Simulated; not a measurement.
`C[N]([AlH2])[AlH2]` + `Oc1ccccc1` → `COc1ccccc1` + `[AlH2][NH][AlH2]` at 600 K and 1 bar (substitution at a C–N bond).

Program: an electronic-structure code. Geometries: PBE0-D4/def2-TZVP. ΔE: electronic, gas phase. CBS: MP2 limit from def2 TZ/QZ plus the TZ coupled-cluster correction, frozen cores. Each species was taken in one conformer, which may not be the lowest.

| species | CCSD(T)/CBS energy (Eh) | H − E (kJ/mol) | S (J/(mol·K)) |
| --- | --- | --- | --- |
| `C[N]([AlH2])[AlH2]` | -581.02164 | 252.1 | 452.9 |
| `Oc1ccccc1` | -307.09669 | 335.9 | 409.1 |
| `COc1ccccc1` | -346.34055 | 422.3 | 456.8 |
| `[AlH2][NH][AlH2]` | -541.78272 | 165.3 | 384.8 |

H − E and S are ideal-gas, rigid-rotor, harmonic terms from PBE0-D4/def2-TZVP, for one conformer and one mirror image of each species. 1 Eh = 2625.50 kJ/mol, R = 8.31446 J/(mol·K).

Task: By hand: ΔE, ΔH, ΔS and ΔG.

Result: ΔE = (-346.34055) + (-541.78272) − (-581.02164) − (-307.09669) = -0.00494 Eh = -13.0 kJ/mol. Δ(H − E) = 422.3 + 165.3 − 252.1 − 335.9 = -0.4, so ΔH = -13.4 kJ/mol. ΔS = 456.8 + 384.8 − 452.9 − 409.1 = -20.4 J/(mol·K). ΔG = -13.4 − 600 × (-20.4)/1000 = -1.2 kJ/mol.

Task: By hand: the equilibrium constant, and the temperature at which ΔG would vanish if ΔH and ΔS stayed fixed.

Result: log₁₀ K = −ΔG/(RT ln 10) = 0.1. ΔG = 0 at ΔH/ΔS = 657 K.

TΔS isn't small against ΔH here. The sign of ΔG lies within the doubt. A doubt of 5 kJ/mol in ΔE shifts log₁₀ K by 0.4 here. Other conformers and mirror images would add mixing entropy, several J/(mol·K) or more a flexible species. Modes under 60 cm⁻¹, often nearly free rotors, make the harmonic entropy too high. These are equilibria of isolated gas molecules and say nothing of rates. Largest T1 diagnostic: 0.012 (customary marks: 0.02 for closed shells, 0.045 for open ones).

Wall-clock times of runs on species here (8 to 16 atoms): PBE0-D4/def2-TZVP relaxation (4 runs), 11 to 32 s each on 2 threads, plus one NVIDIA H100 GPU for 2 of the runs; PBE0-D4/def2-TZVP vibrational analysis (4 runs), 60 s to 4.5 min each on 2 threads, plus one NVIDIA H100 GPU for 2 of the runs. They ran on various AMD EPYC, Arm Neoverse and Intel Xeon processors. The hosts and some GPUs were shared with other jobs. The program was a development build.
